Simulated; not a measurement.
**Li2S: element swaps in one structure**

Method: DFT PBE, scalar-relativistic, plane waves, PAW.

**1. The starting structure**

It takes space group Fm-3m (No. 225, cubic). Conventional cell: a = 5.705 Å, b = 5.705 Å, c = 5.705 Å, α = 90.00°, β = 90.00°, γ = 90.00°. Around Li (site symmetry -43m) lie 4 S at 2.47 Å. S (site symmetry m-3m) has 8 Li at 2.47 Å as nearest neighbours.

As a file:

```
CELL_PARAMETERS angstrom
0.00000 2.85268 2.85268
2.85268 0.00000 2.85268
2.85268 2.85268 0.00000
ATOMIC_POSITIONS crystal
Li 0.75000 0.75000 0.75000
Li 0.25000 0.25000 0.25000
S 0.00000 0.00000 0.00000
```

It goes back to a database entry, which need not be the stable form.

This cell was relaxed beforehand with the same method: volume 15.48 Å³/atom, gap on the mesh 3.39 eV.

**2. The substitution Li → Rb**

The start of Rb2S: fractional positions of relaxed Li2S, cell scaled by 1.325 to suit the new radii.

**3. Probe: one point on a coarse mesh (Rb2S)**

File input.yaml:

```yaml
crystal:
  lattice:
    - [0.0, 3.7807500801, 3.7807500801]
    - [3.7807500801, 0.0, 3.7807500801]
    - [3.7807500801, 3.7807500801, 0.0]
  atoms:
    - { symbol: Rb, position: [0.75, 0.75, 0.75] }
    - { symbol: Rb, position: [0.25, 0.25, 0.25] }
    - { symbol: S, position: [0.0, 0.0, 0.0] }
basis:
  ecutwfc: 420
kpoints:
  mp_grid: { grid: [4, 4, 4] }
hamiltonian:
  xc: pbe
scf:
  occupations: { method: gaussian, width: 0.1 }
output:
  forces: true
  stress: true
  eigenvalues: true
```

On the command line:

```console
> dft run input.yaml --threads 1 --pin off --max-ram 1331MiB --backend cpu --events-out ev --progress --plain --runs-dir out
```

Q: Estimate wall time and peak memory on 1 thread of an Arm CPU, shared host.

About 1.8 s, with a peak of 0.35 GiB.
